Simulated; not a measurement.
# NaSr3IrO6: the cost of one run

Program: an electronic-structure code. Level of theory: DFT PBE+U (U_eff = 2 eV on Ir 5d), scalar-relativistic, plane waves, PAW. These are calculated values, not measurements.

## (1) The starting structure

The structure is trigonal, space group R-3c (No. 167). Conventional cell: a = 9.636 Å, b = 9.636 Å, c = 11.556 Å, α = 90.00°, β = 90.00°, γ = 120.00°. Around Na (site symmetry 32) lie 6 O at 2.38 Å. Around Sr (site symmetry 2) lie 8 O at 2.55 to 2.77 Å. Around Ir (site symmetry -3) lie 6 O at 1.98 Å. O (site symmetry 1) is surrounded by 1 Ir at 1.98 Å and 1 Na at 2.38 Å and 4 Sr at 2.55 to 2.77 Å.

Structure file:

```
CELL_PARAMETERS angstrom
4.81800 2.78167 3.85200
-4.81800 2.78167 3.85200
0.00000 -5.56335 3.85200
ATOMIC_POSITIONS crystal
Na 0.25000 0.25000 0.25000
Na 0.75000 0.75000 0.75000
Sr 0.89256 0.60744 0.25000
Sr 0.25000 0.89256 0.60744
Sr 0.60744 0.25000 0.89256
Sr 0.10744 0.39256 0.75000
Sr 0.75000 0.10744 0.39256
Sr 0.39256 0.75000 0.10744
Ir 0.00000 0.00000 0.00000
Ir 0.50000 0.50000 0.50000
O 0.27580 0.07690 0.94280
O 0.94280 0.27580 0.07690
O 0.07690 0.94280 0.27580
O 0.55720 0.42310 0.22420
O 0.42310 0.22420 0.55720
O 0.22420 0.55720 0.42310
O 0.72420 0.92310 0.05720
O 0.05720 0.72420 0.92310
O 0.92310 0.05720 0.72420
O 0.44280 0.57690 0.77580
O 0.57690 0.77580 0.44280
O 0.77580 0.44280 0.57690
```

The moments start at Ir 2.00 μB.

## (2) First run, at the start cell

input.yaml reads:

```yaml
crystal:
  lattice:
    - [4.818, 2.781673597, 3.852]
    - [-4.818, 2.781673597, 3.852]
    - [0.0, -5.5633471939, 3.852]
  atoms:
    - { symbol: Na, position: [0.25, 0.25, 0.25] }
    - { symbol: Na, position: [0.75, 0.75, 0.75] }
    - { symbol: Sr, position: [0.89256, 0.60744, 0.25] }
    - { symbol: Sr, position: [0.25, 0.89256, 0.60744] }
    - { symbol: Sr, position: [0.60744, 0.25, 0.89256] }
    - { symbol: Sr, position: [0.10744, 0.39256, 0.75] }
    - { symbol: Sr, position: [0.75, 0.10744, 0.39256] }
    - { symbol: Sr, position: [0.39256, 0.75, 0.10744] }
    - { symbol: Ir, position: [0.0, 0.0, 0.0], spin: 2.0 }
    - { symbol: Ir, position: [0.5, 0.5, 0.5], spin: 2.0 }
    - { symbol: O, position: [0.2758, 0.0769, 0.9428] }
    - { symbol: O, position: [0.9428, 0.2758, 0.0769] }
    - { symbol: O, position: [0.0769, 0.9428, 0.2758] }
    - { symbol: O, position: [0.5572, 0.4231, 0.2242] }
    - { symbol: O, position: [0.4231, 0.2242, 0.5572] }
    - { symbol: O, position: [0.2242, 0.5572, 0.4231] }
    - { symbol: O, position: [0.7242, 0.9231, 0.0572] }
    - { symbol: O, position: [0.0572, 0.7242, 0.9231] }
    - { symbol: O, position: [0.9231, 0.0572, 0.7242] }
    - { symbol: O, position: [0.4428, 0.5769, 0.7758] }
    - { symbol: O, position: [0.5769, 0.7758, 0.4428] }
    - { symbol: O, position: [0.7758, 0.4428, 0.5769] }
basis:
  ecutwfc: 420
  ecutrho_ratio: 4
kpoints:
  mp_grid: { grid: [2, 2, 2] }
hamiltonian:
  xc: pbe
  hubbard: { sites: [{ species: Ir, l: d, u_eff: 2.0 }] }
  pseudopotentials: { kind: paw, frozen_core: stored }
scf:
  occupations: { method: gaussian, width: 0.05 }
output:
  forces: true
  stress: true
  eigenvalues: true
  populations: true
  hubbard: { sites: [{ species: Ir, l: d }] }
magnetization:
  spin_polarized: true
```

On the command line:

```
$ dft run input.yaml --threads 8 --pin off --max-ram 22528MiB --backend cpu --events-out ev --progress --plain --runs-dir out
```

What time and memory should one allow on 8 threads of Intel Xeon at 2.70GHz, shared host?

About 4.8 min, with a peak of 2.5 GiB.
